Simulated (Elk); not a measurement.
# A metal with nuclear charge 80.67 (Hg–Tl)

Fractional nuclear charges stand for the mean of neighbouring elements (the virtual-crystal approximation); no such atom exists.

Elk 11.2.3 (with local patches), all-electron APW+lo, PBE, scalar-relativistic bands, R·Kmax = 7.5, lmax = 8, energies extrapolated to zero smearing, Fermi–Dirac smearing of 0.054 eV, spheres of 2.60 bohr, meshes bcc 14×14×14, fcc 13×13×13, hcp 13×13×7; all structures at 30.85 Å³/atom, hcp at c/a = 1.62. For eight real non-magnetic metals such differences agreed with a second LAPW code within 2 meV/atom on the same meshes, but the meshes themselves leave up to 10 meV/atom. N(EF) comes from the interpolated density of states. The volume was set, not relaxed.

Task: Which structure is lowest at this volume?

Result: hcp, 1 meV/atom below bcc, too close to call on these meshes:

```csv
structure,"E − E(bcc, no spin) (meV/atom)","N(EF), interpolated DOS (states/eV/atom)"
bcc,0.0,0.67
fcc,10.7,0.78
hcp,-1.0,0.66
```

Time and hardware: 3 timed runs behind this took 15 to 28 s of wall time each, on one thread of AMD EPYC 9R45 (Zen 5). Launch command: `OMP_NUM_THREADS=1 elk`. The hosts were shared, so the times are rough.
